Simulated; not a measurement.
Stability checks on a candidate for Nb2O5

The structure comes from a generated guess, relaxed at this level; another structure or a mixture of phases may lie lower.

All numbers below come from an electronic-structure code, DFT PBE, scalar-relativistic, plane waves, PAW. Cutoff 420 eV, Γ-centred 6×6×8 mesh (7-atom cell), Gaussian smearing of 0.02 eV, no spin polarisation.

```cif
data_structure
_symmetry_space_group_name_H-M 'P6mm'
_symmetry_Int_Tables_number 183
_cell_length_a 6.5780
_cell_length_b 6.5780
_cell_length_c 4.0026
_cell_angle_alpha 90.000
_cell_angle_beta 90.000
_cell_angle_gamma 120.000
_cell_volume 149.99
loop_
_atom_site_label
_atom_site_type_symbol
_atom_site_symmetry_multiplicity
_atom_site_Wyckoff_symbol
_atom_site_fract_x
_atom_site_fract_y
_atom_site_fract_z
_atom_site_occupancy
Nb1 Nb 2 b 0.33333 0.66667 0.43670 1
O1 O 2 b 0.33333 0.66667 0.98703 1
O2 O 3 c 0.00000 0.50000 0.49203 1
```

The zero of energy is the elements' standard structures at the same level (O₂ as a molecule); no fitted shifts are applied.

Q: These tests were run: energy against the elements; random kick, then relaxation without symmetry; phonons on a 1×1×2 q mesh. What do they show?

A:

```csv
test,result
energy against the elements,−2.604 eV/atom
"random kick, then relaxation without symmetry",returns
phonons on a 1×1×2 q mesh,"no imaginary mode on the mesh, but the interpolation dips to 49i cm⁻¹ between its points"
```

It fails none of these tests outright. Whether a mixture of other phases lies lower isn't tested here. Undecided within the accuracy: phonons on a 1×1×2 q mesh.

The kick test ran on a coarse mesh. The run for the phonons used a 6×6×8 k mesh.

Wall times, where recorded: PBE single point (7 atoms), 3.4 s; PBE cell relaxation (3 runs, 7 atoms), 40 to 44 s each; PBE phonon run, 22 min. They ran on one thread of Intel Xeon Platinum 8488C (Sapphire Rapids). Launch command: `dft run input.yaml --threads 1 --pin off --max-ram 2560MiB --backend cpu --events-out ev --progress --plain --runs-dir out`. Each time covers all that its run computed. The hosts were shared, and the program was a development build.
